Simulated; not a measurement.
The calculation used an electronic-structure code, DFT PBE, scalar-relativistic, plane waves, PAW, and for the lanthanide a 4f-in-core norm-conserving potential. Settings: cutoff 690 eV, Γ-centred meshes spaced at most about 0.3 Å⁻¹, and about 0.25 Å⁻¹ or finer for metals (2π included), Gaussian smearing. No spin polarisation in the final relaxations.

All energies are static (0 K, no zero-point motion).

Compare these two cells of Tb2N, each relaxed at this level.

A.

```yaml
crystal:
  lattice:
    - [-1.56049, 1.56049, 5.93286]
    - [1.56049, -1.56049, 5.93286]
    - [1.56049, 1.56049, -5.93286]
  atoms:
    - { symbol: Tb, position: [0.61873, 0.61873, 0.00000] }
    - { symbol: Tb, position: [0.38127, 0.38127, 0.00000] }
    - { symbol: N, position: [0.00000, 0.00000, 0.00000] }
```

B.

```yaml
crystal:
  lattice:
    - [3.67060, 0.00000, 0.00000]
    - [0.00000, 3.67060, 0.00000]
    - [0.00000, 0.00000, 11.41840]
  atoms:
    - { symbol: Tb, position: [0.00000, 0.50000, 0.11210] }
    - { symbol: Tb, position: [0.00000, 0.50000, 0.61210] }
    - { symbol: Tb, position: [0.50000, 0.00000, 0.38790] }
    - { symbol: Tb, position: [0.50000, 0.00000, 0.88790] }
    - { symbol: N, position: [0.00000, 0.00000, 0.00000] }
    - { symbol: N, position: [0.50000, 0.50000, 0.50000] }
```

Question: Which is lower in energy, and by how much?

Answer: B is lower, by 0.50 eV/atom. A has space group I4/mmm (No. 139), 19.3 Å³/atom and no gap on its mesh; B has space group P4_2/nmc (No. 137), 25.6 Å³/atom and no gap. Counting N atoms around Tb (those within 1.25 times the shortest such distance or 1.15 times the sum of covalent radii, 1.27 where that leaves under three), A has Tb 4 and B has Tb 2. The lower one is the more open, so pressure narrows the difference. Both come from invented guesses. A third cell relaxed alike, in P-3m1, lies 124 meV/atom below the lower of the two.

In I4/mmm an odd number of valence electrons (the lanthanide is held trivalent, its 4f shell in the core) allows no gap without spin; another valence of the lanthanide, a larger cell or a magnetic state could open one. A magnetic state wasn't ruled out in cells without spin, among them I4/mmm. Cells relaxed within their symmetry can be saddle points.

The lanthanide is trivalent by construction, without f bands, f moments or other valences.

Run times: 3 of the runs behind this (PBE cell relaxation; inputs of 3 to 6 atoms) took 2.4 to 13 min of wall time each, on one thread of Intel Xeon at 2.5 GHz (Skylake/Cascade Lake). Launch command: `dft run input.yaml --threads 1 --pin off --max-ram 2560MiB --backend cpu --events-out ev --progress --plain --runs-dir out`. The hosts were shared, so the times are rough. The program was a development build.
